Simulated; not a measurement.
A generator proposed this cell of Ba2MgAlC6N6.

```cif
data_structure
_symmetry_space_group_name_H-M 'Fm-3m'
_symmetry_Int_Tables_number 225
_cell_length_a 10.2250
_cell_length_b 10.2250
_cell_length_c 10.2250
_cell_angle_alpha 90.000
_cell_angle_beta 90.000
_cell_angle_gamma 90.000
_cell_volume 1069.03
loop_
_atom_site_label
_atom_site_type_symbol
_atom_site_symmetry_multiplicity
_atom_site_Wyckoff_symbol
_atom_site_fract_x
_atom_site_fract_y
_atom_site_fract_z
_atom_site_occupancy
Ba1 Ba 8 c 0.25000 0.75000 0.75000 1
Mg1 Mg 4 a 0.00000 0.00000 0.00000 1
Al1 Al 4 b 0.50000 0.00000 0.00000 1
C1 C 24 e 0.19364 0.00000 0.00000 1
N1 N 24 e 0.30807 0.00000 0.00000 1
```

These are results of an electronic-structure code, DFT PBE, scalar-relativistic, plane waves, PAW, not measurements. Settings: cutoff 420 eV, Γ-centred mesh 4×4×4 on the computed 16-atom cell, Gaussian smearing of 0.10 eV; no spin polarisation.

The zero of energy is the elements' standard structures at the same level (N₂ as a molecule); no fitted shifts are applied.

**Question.** What does a single point on this coarse mesh give?

**Answer.** The pressure is 7.7 GPa (it wants to expand), the largest force is 3.71 eV/Å, and the energy is +0.14 eV/atom against the elements. The shortest distance is 1.17 Å.

**Question.** How much does it gain on relaxing, and where does it end?

**Answer.** Relaxing gains under 0.1 eV/atom (the start's value is from the coarse mesh, so the gain is rough) in 12 ionic steps and ends at +0.04 eV/atom on the finer mesh. The symmetry stays Fm-3m (No. 225). The volume per atom grows by 11.6 %, from 16.7 to 18.6 Å³. The shortest distance goes from 1.17 Å (C–N) to 1.19 Å (C–N). Conventional cell: a = 10.607 Å. Around Ba lie 12 C at 3.78 Å and 12 N at 3.82 Å; Mg has 6 C at 2.20 Å; Al is surrounded by 6 N at 1.91 Å; C is surrounded by 1 N at 1.19 Å, 1 Mg at 2.20 Å, 1 Al at 3.11 Å, 4 C at 3.11 Å, 4 N at 3.65 Å and 4 Ba at 3.78 Å; N is surrounded by 1 C at 1.19 Å, 1 Al at 1.91 Å, 4 N at 2.71 Å, 1 Mg at 3.39 Å, 4 C at 3.65 Å, 4 Ba at 3.82 Å and 1 N at 3.83 Å.

The last run used a 6×6×6 mesh for its 16-atom cell and Gaussian smearing of 0.10 eV. An odd number of electrons in the primitive cell allows no gap without spin; a larger cell or a magnetic state could open one. The reference form of C is held partly by dispersion forces, which this level lacks. The relaxation can't lower the symmetry of the start. A structure relaxed within its symmetry needn't be a true minimum.

Wall time of the runs with 16 atoms in the input, where recorded: PBE single point (3 runs), 9.5 to 43 s each; PBE cell relaxation (2 runs), 83 to 91 s each. They ran on one thread of Arm Neoverse V2. Launch command: `dft run input.yaml --threads 1 --pin off --max-ram 2560MiB --backend cpu --events-out ev --progress --plain --runs-dir out`. Each time covers all that its run computed. The hosts were shared, and the program was a development build.
